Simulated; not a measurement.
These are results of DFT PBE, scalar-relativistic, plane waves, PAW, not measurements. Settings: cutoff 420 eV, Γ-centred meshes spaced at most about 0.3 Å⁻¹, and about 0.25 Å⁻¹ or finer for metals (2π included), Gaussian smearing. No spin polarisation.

Temperature and zero-point effects are left out.

Question: Order these relaxed structures of TiMo₄ by energy, lowest first, with the energy over the lowest of them.
A.

```cif
data_structure
_symmetry_space_group_name_H-M 'R-3m:H'
_symmetry_Int_Tables_number 166
_cell_length_a 4.4579
_cell_length_b 4.4579
_cell_length_c 13.7360
_cell_angle_alpha 90.000
_cell_angle_beta 90.000
_cell_angle_gamma 120.000
_cell_volume 236.40
loop_
_atom_site_label
_atom_site_type_symbol
_atom_site_symmetry_multiplicity
_atom_site_Wyckoff_symbol
_atom_site_fract_x
_atom_site_fract_y
_atom_site_fract_z
_atom_site_occupancy
Ti1 Ti 3 a 0.00000 0.00000 0.00000 1
Mo1 Mo 6 c 0.33333 0.66667 0.87048 1
Mo2 Mo 6 c 0.66667 0.33333 0.93164 1
```

B.

```cif
data_structure
_symmetry_space_group_name_H-M 'Fmmm'
_symmetry_Int_Tables_number 69
_cell_length_a 3.1545
_cell_length_b 4.5246
_cell_length_c 22.2358
_cell_angle_alpha 90.000
_cell_angle_beta 90.000
_cell_angle_gamma 90.000
_cell_volume 317.38
loop_
_atom_site_label
_atom_site_type_symbol
_atom_site_symmetry_multiplicity
_atom_site_Wyckoff_symbol
_atom_site_fract_x
_atom_site_fract_y
_atom_site_fract_z
_atom_site_occupancy
Ti1 Ti 4 a 0.00000 0.00000 0.00000 1
Mo1 Mo 8 i 0.50000 0.00000 0.29984 1
Mo2 Mo 8 i 0.50000 0.00000 0.10101 1
```

Answer: A (0 meV/atom), B (89 meV/atom). Forms: A R-3m; B Fmmm. Counting all near atoms (those within 1.25 times the shortest distance at each site; a plus sign parts nearer from farther groups): A has Ti 8+6, Mo 8+6; B has Ti 8+6, Mo 8+6. Both come from invented guesses.

Cells relaxed within their symmetry can be saddle points. Some structure types and database cells were kept out of the candidates from the start, so a known form may be missing.
